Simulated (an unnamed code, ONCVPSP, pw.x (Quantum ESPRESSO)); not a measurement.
Si (Z = 14): does the ONCV potential hold in the solid?

ONCVPSP 4.0.1.1 (patched build) input, shortened (lines: element, Z, core and valence counts, functional; n l f; lmax; l rc ep ncon nbas qcut; lloc lpopt rc5 dvloc0; l nproj debl; icmod fcfact rcfact), LDA (Perdew-Wang 92), scalar-relativistic:

```
  Si 14.00    3    2  -001012      upf
    1    0    2.00
    2    0    2.00
    2    1    6.00
    3    0    2.00
    3    1    1.00
    2
    0    1.65    0.00    4    8    5.10
    1    1.80    0.00    4    8    5.00
    2    1.80    0.04    3    7    5.60
    4    5    1.20    4.00
    0    2    3.60
    1    2    1.80
    2    1    2.30
    3    5.00    1.70
```

Crystal test: bcc Si in pw.x 7.5, no spin, 15³ k-points, Fermi–Dirac smearing 0.01 Ry, cutoffs 50/200 Ry. The reference is all-electron LAPW (unnamed code) with the same functional, mesh and smearing; V0 and B0 come from Birch–Murnaghan fits to the pressures at five volumes. Errors are pseudo minus all-electron; Δ is the rms difference of the E(V) curves that follow from these fits, minima aligned, over ±6 % about the mean V0. Mesh and smearing are coarse, so the numbers serve the comparison and aren't converged zero-temperature values; the lattice is a test structure that the element need not adopt.

All-electron: a0 = 3.045 Å (V0 = 14.12 Å³/atom), B0 = 101.1 GPa.

**Question.** How far does the potential miss the all-electron equation of state?

**Answer.** mean pressure error (GPa): +3.20; a0 (Å): 3.075; a0 error (%): +0.98; B0 error (%): -0.7; Δ (meV/atom): 9.3. This is a poor potential for the solid.

| V (Å³/atom) | P all-electron (GPa) | P pseudo (GPa) |
| --- | --- | --- |
| 13.383 | 6.06 | 9.94 |
| 13.735 | 2.95 | 6.45 |
| 14.087 | 0.22 | 3.39 |
| 14.439 | -2.17 | 0.70 |
| 14.791 | -4.26 | -1.67 |

**Question.** At the middle volume, how do free energy and pressure move when the wave cutoff is lowered (ecutrho kept at four times it)?

**Answer.**

```
cutoff (Ry)  shift of F (meV/atom)  shift of P (GPa)
         22                  +11.1             -0.56
         30                   +0.6             -0.03
         40                   +0.1             +0.00
```

Input at the middle volume:

```
&control
  calculation='scf', prefix='x', pseudo_dir='./', outdir='./tmp', tstress=.true., disk_io='none'
/
&system
  ibrav=0, nat=1, ntyp=1, ecutwfc=50, ecutrho=200, nbnd=9,
  occupations='smearing', smearing='fd', degauss=0.01
/
&electrons
  conv_thr=1e-09, mixing_beta=0.4, electron_maxstep=70
/
ATOMIC_SPECIES
Si 1.0 Si.UPF
CELL_PARAMETERS angstrom
  -1.52143303 1.52143303 1.52143303
  1.52143303 -1.52143303 1.52143303
  1.52143303 1.52143303 -1.52143303
ATOMIC_POSITIONS crystal
Si 0.0000 0.0000 0.0000
K_POINTS automatic
15 15 15 0 0 0
```

```bash
pw.x < Si.scf.in > Si.scf.out
```

Lines of the output:

```
Message from routine setup:
     using ibrav=0 with symmetry is DISCOURAGED, use correct ibrav instead
     lattice parameter (alat)  =       4.9798  a.u.
     unit-cell volume          =      95.0638 (a.u.)^3
     number of electrons       =         4.00
     number of Kohn-Sham states=            9
     kinetic-energy cutoff     =      50.0000  Ry
     charge density cutoff     =     200.0000  Ry
     scf convergence threshold =      1.0E-09
     Exchange-correlation= SLA  PW   NOGX NOGC
     number of k points=   120  Fermi-Dirac smearing, width (Ry)=  0.0100
     iteration #  1     ecut=    50.00 Ry     beta= 0.40
     total energy              =      -9.48094739 Ry
     estimated scf accuracy    <       0.03338289 Ry
     iteration #  2     ecut=    50.00 Ry     beta= 0.40
     total energy              =      -9.47634715 Ry
     estimated scf accuracy    <       0.00954008 Ry
     iteration #  3     ecut=    50.00 Ry     beta= 0.40
     total energy              =      -9.47708564 Ry
     estimated scf accuracy    <       0.00000850 Ry
     iteration #  4     ecut=    50.00 Ry     beta= 0.40
     total energy              =      -9.47709940 Ry
     estimated scf accuracy    <       0.00000167 Ry
     iteration #  5     ecut=    50.00 Ry     beta= 0.40
     total energy              =      -9.47709954 Ry
     estimated scf accuracy    <       0.00000011 Ry
     iteration #  6     ecut=    50.00 Ry     beta= 0.40
     total energy              =      -9.47709956 Ry
     estimated scf accuracy    <          1.5E-09 Ry
     iteration #  7     ecut=    50.00 Ry     beta= 0.40
     the Fermi energy is    10.8501 ev
!    total energy              =      -9.47709956 Ry
     estimated scf accuracy    <          1.7E-11 Ry
     smearing contrib. (-TS)   =      -0.00182825 Ry
     The total energy is F=E-TS. E is the sum of the following terms:
     one-electron contribution =       5.00866330 Ry
     hartree contribution      =       0.02857106 Ry
     xc contribution           =      -4.38626609 Ry
     ewald contribution        =     -10.12623958 Ry
     convergence has been achieved in   7 iterations
          total   stress  (Ry/bohr**3)                   (kbar)     P=       33.89
     Message from routine punch:
     Nothing written, as per user request (disk_io='none')
```

The run at the middle volume (120 k-points, 7 iterations) took about 6.7 s on one core of a shared host (Intel(R) Xeon(R) 6975P-C, 192 threads, 756 GiB, load 216).
